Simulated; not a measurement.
Computed with DFT PBE, scalar-relativistic, plane waves, PAW. Cutoff 420 eV, Γ-centred meshes of about 0.25 Å⁻¹ or finer for metals and 0.3 Å⁻¹ for insulators (2π included), Gaussian smearing. No spin polarisation.

Structures of GaSb₃, relaxed with PBE:

A.

Space group Im-3m (No. 229). a = 6.039 Å, b = 6.039 Å, c = 6.039 Å, α = 90.00°, β = 90.00°, γ = 90.00°
```tsv
atom	site	symmetry	x	y	z
Ga	2a	m-3m	0.0000	0.0000	0.0000
Sb	6b	4/mm.m	0.5000	0.0000	0.0000
```

B.

Space group Pmmm (No. 47). a = 3.142 Å, b = 4.282 Å, c = 8.125 Å, α = 90.00°, β = 90.00°, γ = 90.00°
```csv
atom,site,symmetry,x,y,z
Ga,1e,mmm,0.0000,0.5000,0.0000
Sb,1h,mmm,0.5000,0.5000,0.5000
Sb,2s,mm2,0.5000,0.0000,0.2230
```

C.

Space group Pmmm (No. 47). a = 3.032 Å, b = 3.195 Å, c = 11.210 Å, α = 90.00°, β = 90.00°, γ = 90.00°
```json
{"atom": "Ga", "site": "1a", "symmetry": "mmm", "x": "0.0000", "y": "0.0000", "z": "0.0000"}
{"atom": "Sb", "site": "2r", "symmetry": "mm2", "x": "0.0000", "y": "0.5000", "z": "0.2359"}
{"atom": "Sb", "site": "1c", "symmetry": "mmm", "x": "0.0000", "y": "0.0000", "z": "0.5000"}
```

With PBE the energies per atom relative to A are: B +21 meV, C +80 meV.

Question: What do the differences become with r2SCAN (500 eV) at these PBE geometries?

Answer: The order stays A < B < C.

| cell | group | coarse PBE screen (meV/atom, to 10) | PBE, fine mesh (meV/atom) | r2SCAN at the PBE cell (meV/atom) | r2SCAN pressure (GPa) | gap PBE (eV) | gap r2SCAN (eV) |
| --- | --- | --- | --- | --- | --- | --- | --- |
| A | Im-3m | 0 | 0 | 0 | -1.5 | 0.00 | 0.00 |
| B | Pmmm | 60 | 21 | 81 | -1.2 | 0.00 | 0.00 |
| C | Pmmm | 60 | 80 | 136 | -1.3 | 0.00 | 0.00 |

Energies count from A, gaps are read on the mesh, and pressure is positive in compression.

Even the lowest cell shown lies +0.07 eV/atom against the elements' standard structures at this level. The k mesh leaves some 4 meV/atom of noise in the energy of each metallic cell. Spin–orbit coupling, which can matter for Sb, is left out. A has imaginary phonons (to 68i cm⁻¹ on its k mesh, which matters in a metal), so it may be a saddle point. Other cells relaxed within their symmetry can be saddle points.

Wall-clock times, where recorded: r2SCAN single point (3 runs, 4 atoms), 17 to 65 s each on one thread; PBE cell relaxation (3 runs, 4 atoms), 26 s to 3.6 min each on one thread; PBE phonon run, 3.7 min on 3 threads. They ran on Arm Neoverse V2. Launch command of the longest: `dft run input.yaml --threads 3 --pin off --max-ram 7680MiB --backend cpu --events-out ev --progress --plain --runs-dir out`. The times give a sense of scale, and aren't a controlled comparison. The hosts were shared, so the times are rough. The program was a development build.
